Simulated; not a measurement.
**Li started on an O site next to O started in the widest void in spinel ZnGa2O4, 57 atoms, charge +1 (first site at 0.489, 0.489, 0.261 in fractions of the cell)**

All numbers come from an electronic-structure code (PAW, plane waves, no spin–orbit coupling) at the single k point (¼, ¼, ¼) without its symmetry partners. The atoms were relaxed with PBEsol in a fixed cell; other functionals are single points on those atoms unless said otherwise. The valence top and gap of the host come from its small cell on a dense mesh, with the band extrema sought between the mesh points, lined up by the mean potential, PBEsol gap 2.50 eV, HSE06 gap 4.36 eV, r²SCAN gap 3.20 eV. The charge correction uses an assumed dielectric constant of 10.4.

Cell: a = 8.340 Å, b = 8.340 Å, c = 8.340 Å, α = 90.00°, β = 90.00°, γ = 90.00°.

Nearest atoms after relaxation, from the placed atom (for vacancies from the middle of the vacant sites): O at 2.04 Å, O at 2.05 Å, O at 2.27 Å, O at 2.28 Å, Zn at 2.31 Å, Zn at 2.35 Å, Ga at 2.63 Å, O at 2.67 Å.

Chemical potentials μ are those of reference phases of the elements at zero temperature by the same functional (the usual solids, diamond for C, grey Sn, and the molecules H2, N2, O2, F2, Cl2, Br2 and S8).

```csv
functional,E(defect) − E(host) − Σ nμ + q·E_VBM (eV),monopole (eV),alignment (eV),formation energy at E_F = VBM (eV),moment (μB),"wall time, shared host"
PBEsol,4.74,0.24,0.00,4.98,0 (no spin),79 s on NVIDIA H100 (relaxation)
HSE06,4.40,0.24,0.00,4.64,0 (no spin),42 s on NVIDIA H100
r²SCAN,5.15,0.24,0.00,5.39,0 (no spin),12 s on NVIDIA H100
```

**Question.** How does the monopole term follow by hand for this cubic cell?

**Answer.** q²·α·e²/(4πε₀)/(2εL) with the Madelung constant α = 2.837 and e²/4πε₀ = 14.40 eV·Å: 1 × 2.837 × 14.40 / (2 × 10.4 × 8.340) = 0.24 eV.

HSE06 one-electron levels near the gap (the ten most localised at most), from the host's valence top, not corrected for the charge's images:

| level (eV) | spin | filling | atoms sharing it | element of the atom with most weight |
| --- | --- | --- | --- | --- |
| -0.28 | both | 2.00 | 27.8 | spread |
| -0.21 | both | 2.00 | 28.6 | spread |
| -0.20 | both | 2.00 | 27.6 | spread |
| -0.15 | both | 2.00 | 29.1 | spread |
| -0.06 | both | 2.00 | 27.9 | spread |
| -0.03 | both | 2.00 | 30.0 | spread |
| 0.08 | both | 2.00 | 24.1 | spread |
| 0.59 | both | 2.00 | 6.7 | O |
| 0.66 | both | 2.00 | 4.5 | O |
| 2.80 | both | 2.00 | 12.1 | Ga |

r²SCAN one-electron levels near the gap (the ten most localised at most), from the host's valence top, not corrected for the charge's images:

| level (eV) | spin | filling | atoms sharing it | element of the atom with most weight |
| --- | --- | --- | --- | --- |
| -0.25 | both | 2.00 | 23.8 | spread |
| -0.19 | both | 2.00 | 31.0 | spread |
| -0.11 | both | 2.00 | 31.7 | spread |
| -0.03 | both | 2.00 | 28.9 | spread |
| -0.02 | both | 2.00 | 27.6 | spread |
| 0.01 | both | 2.00 | 27.7 | spread |
| 0.09 | both | 2.00 | 25.2 | spread |
| 0.65 | both | 2.00 | 6.8 | O |
| 0.73 | both | 2.00 | 4.2 | O |
| 2.30 | both | 2.00 | 13.1 | Ga |

All elements are taken at their own reference at once; growth conditions shift these energies, within the limits that competing phases set.

One k point and a cell of this size can leave errors of several tenths of an eV in such numbers.
